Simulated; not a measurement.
Computed with DFT PBE, scalar-relativistic, plane waves, PAW. Cutoff 420 eV, Γ-centred meshes of about 0.25 Å⁻¹ or finer for metals and 0.3 Å⁻¹ for insulators (2π included), Gaussian smearing. No spin polarisation.

A search over trial structures of In₆GeO gave this relaxed cell.

```
In Ge O
1.0
    -3.71320    3.71320    3.58444
     3.71320   -3.71320    3.58444
     3.71320    3.71320   -3.58444
In Ge O
6 1 1
Cartesian
  1.2705 1.2705 4.9357
  2.4427 2.4427 1.3512
  1.2705 -1.2705 2.2332
  -1.2705 1.2705 2.2332
  0.0000 3.7132 0.0000
  3.7132 0.0000 0.0000
  0.0000 0.0000 0.0000
  0.0000 0.0000 3.5844
```

Wave vectors count in units of this cell's reciprocal vectors.

Problem. Is it a true minimum?

Solution. No. The phonons at Γ go imaginary, to 30i cm⁻¹ at q = (0.00, 0.00, 0.00). (Phonon run: 6×6×6 k mesh, Gaussian smearing of 0.10 eV.) With atoms moved at random and symmetry off, it falls by 9 meV/atom into Cm (No. 8). Conventional cell: a = 7.106 Å, b = 10.615 Å, c = 6.299 Å, β = 123.5°. In on a site of symmetry m has 1 O at 2.25 Å, 1 Ge at 2.89 Å, 2 In at 3.15 Å, 8 In at 3.47–3.82 Å and 1 Ge at 3.48 Å; around In on a second site of symmetry m lie 1 O at 2.24 Å, 1 Ge at 2.92 Å, 2 In at 3.10 Å and 6 In at 3.47–3.67 Å; around Ge lie 6 In at 2.89–3.04 Å; O is surrounded by 4 In at 2.24–2.25 Å, 2 Ge at 3.57–3.63 Å and 4 In at 3.72–3.78 Å; 2 more sites not described.

```
In Ge O
1.0
     3.55294   -5.30761    0.00000
     3.55294    5.30761    0.00000
    -3.47774    0.00000    5.25178
In Ge O
6 1 1
Direct
  0.87570 0.87570 0.30162
  0.46079 0.46079 0.62826
  0.15855 0.49738 0.03840
  0.49738 0.15855 0.03840
  0.54735 0.00269 0.54420
  0.00269 0.54735 0.54420
  0.95221 0.95221 0.89668
  0.50125 0.50125 0.00690
```

Phonons of metals hang on the k mesh and the smearing.

Wall-clock times, where recorded: PBE cell relaxation (2 runs, 8 atoms), 2.3 to 8.3 min each on 1 to 4 threads; PBE phonon run, 13 min on 3 threads. They ran on Arm Neoverse V2. Launch command of the longest: `dft run input.yaml --threads 3 --pin off --max-ram 7680MiB --backend cpu --events-out ev --progress --plain --runs-dir out`. The times give a sense of scale, and aren't a controlled comparison. The hosts were shared, so the times are rough. The program was a development build.
